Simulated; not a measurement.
**Levels of theory for CSnHF (chair-type functionalised monolayer)**

All numbers come from a plane-wave code. Non-magnetic throughout. Whether this structure exists isn't addressed.

Structure: a free-standing chair-type functionalised monolayer of CSnHF, at its r2SCAN minimum. In-plane lattice: a = 3.605 Å, b = 3.605 Å, γ = 120.0°; thickness between the outer nuclei 3.60 Å. C has 1 H at 1.10 Å and 3 Sn at 2.17 Å; Sn has 1 F at 1.90 Å and 3 C at 2.17 Å; H has 1 C at 1.10 Å; F has 1 Sn at 1.90 Å.

Relaxed lattice by functional, symmetry kept:
```tsv
functional	k mesh	a (Å)	thickness (Å)
PBE	12×12×1	3.639	3.63
r2SCAN	12×12×1	3.605	3.60
PBEsol	12×12×1	3.601	3.62
LDA	12×12×1	3.566	3.60
HSE06	6×6×1	3.598	3.59
```

Band edges at fixed r2SCAN geometry:
```
    level       k mesh  gap (eV)    kind  edges  least direct gap (eV)
      LDA      12×12×1      1.92  direct      Γ                   1.92
      PBE      12×12×1      1.96  direct      Γ                   1.96
  PBE+SOC      12×12×1      1.93  direct      Γ                   1.93
   r2SCAN      12×12×1      2.28  direct      Γ                   2.28
  r2SCANh        6×6×1      2.85  direct      Γ                   2.85
    HSE06        6×6×1      2.86  direct      Γ                   2.86
HSE06+SOC        6×6×1      2.81  direct      Γ                   2.81
     PBE0        6×6×1      3.54  direct      Γ                   3.54
  LC-ωPBE  6×6×1 alone      7.25  direct      Γ                   7.25
```
PBE: smearing of 0.02 eV; the others have fixed occupations.
Wave cutoffs: 420 eV, 500 eV (r2SCAN, r2SCANh).
A mesh marked alone had no extra points solved.

HSE06 gives a direct gap of 2.86 eV at Γ. Spin-orbit coupling changes the PBE gap by -0.03 eV, to 1.93 eV. Spin-orbit coupling changes the HSE06 gap by -0.04 eV, to 2.81 eV.

r2SCAN covers 36 % of the step from PBE to HSE06, while HSE06 needs about 12 times r2SCAN's cost (on a coarser mesh). For gaps to 0.1 eV, spin-orbit coupling (up to 0.04 eV here) can be left out. All these functionals give a gap of the same kind, direct.

Only the levels marked +SOC include spin-orbit coupling.

The meshes of the hybrids are coarse, so their gaps aren't converged to the digits shown.

Run times: 14 timed runs behind this (inputs of 4 atoms) needed 5.4 s to 7.8 min of wall time each (median 31 s), on 4 threads of Arm Neoverse V2. Of these: LDA single point, 5.4 s; r2SCAN single point, 11 s; LDA relaxation, 22 s; LC-wPBE single point, 1.7 min; HSE06 single point, 2.2 min; HSE06 relaxation, 5.5 min. Launch command: `dft run input.yaml --threads 4 --pin off --max-ram 5529MiB --backend cpu --events-out ev --progress --plain --runs-dir out`. The times give a sense of scale, and aren't a controlled comparison. The hosts were shared with other jobs. The program was a development build.
